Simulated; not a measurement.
The calculation used DFT PBE, scalar-relativistic, plane waves, PAW. All cells share a 420 eV cutoff and Γ-centred k meshes spaced about 0.3 Å⁻¹ or finer (0.25 for metals, 2π included). No spin polarisation. Each cell is relaxed within its symmetry, first on a coarse mesh.

The elements of HfSnGeAu3 can be put on the sites of a database cell of LaAlCuNi3 (P-6m2 (No. 187)) in more than one way. Two unrelaxed cells with guessed sizes:

First order: Ge on the La sites, Hf on the Al sites, Sn on the Cu sites and Au on the Ni sites.

Space group P-6m2 (No. 187). a = 5.884 Å, b = 5.884 Å, c = 4.326 Å, α = 90.00°, β = 90.00°, γ = 120.00°
```json
{"atom": "Hf", "site": "1a", "symmetry": "-6m2", "x": "0.0000", "y": "0.0000", "z": "0.0000"}
{"atom": "Sn", "site": "1c", "symmetry": "-6m2", "x": "0.3333", "y": "0.6667", "z": "0.0000"}
{"atom": "Ge", "site": "1e", "symmetry": "-6m2", "x": "0.6667", "y": "0.3333", "z": "0.0000"}
{"atom": "Au", "site": "3k", "symmetry": "mm2", "x": "0.6651", "y": "0.8325", "z": "0.5000"}
```

Second order: Sn on the La sites, Hf on the Al sites, Ge on the Cu sites and Au on the Ni sites.

Space group P-6m2 (No. 187). a = 5.884 Å, b = 5.884 Å, c = 4.326 Å, α = 90.00°, β = 90.00°, γ = 120.00°
```tsv
atom	site	symmetry	x	y	z
Hf	1a	-6m2	0.0000	0.0000	0.0000
Sn	1e	-6m2	0.6667	0.3333	0.0000
Ge	1c	-6m2	0.3333	0.6667	0.0000
Au	3k	mm2	0.6651	0.8325	0.5000
```

Question: Which order of the elements ends lower, and by how much?

Answer: The second ends lower, by 46 meV/atom. Both keep their space group. The first ends at 21.7 Å³/atom with a = 5.518 Å, c = 4.947 Å, no gap on its mesh. Hf is surrounded by 6 Au at 2.93 Å, 3 Ge at 3.19 Å and 3 Sn at 3.19 Å; Sn has 6 Au at 2.95 Å, 3 Ge at 3.19 Å and 3 Hf at 3.19 Å; Ge is surrounded by 3 Hf at 3.19 Å and 3 Sn at 3.19 Å; Au has 4 Au at 2.73–2.79 Å, 2 Hf at 2.93 Å and 2 Sn at 2.95 Å. The second ends at 21.4 Å³/atom with a = 5.572 Å, c = 4.780 Å, no gap on its mesh. Around Hf lie 6 Au at 2.88 Å, 3 Ge at 3.22 Å and 3 Sn at 3.22 Å; Sn has 3 Ge at 3.22 Å, 3 Hf at 3.22 Å and 12 Au at 3.67 Å; Ge is surrounded by 6 Au at 2.88 Å, 3 Hf at 3.22 Å and 3 Sn at 3.22 Å; around Au lie 4 Au at 2.78–2.79 Å, 2 Hf at 2.88 Å, 2 Ge at 2.88 Å and 4 Sn at 3.67 Å.

Spin–orbit coupling, which can matter for Au and Hf, is left out. Both are trial structures, held by their symmetry.

Timing: 4 of the runs behind this (PBE cell relaxation; inputs of 6 atoms) needed 70 s to 3.1 min of wall time each, on one thread of Arm Neoverse V1. Launch command: `dft run input.yaml --threads 1 --pin off --max-ram 2560MiB --backend cpu --events-out ev --progress --plain --runs-dir out`. The hosts were shared, and the program was a development build.
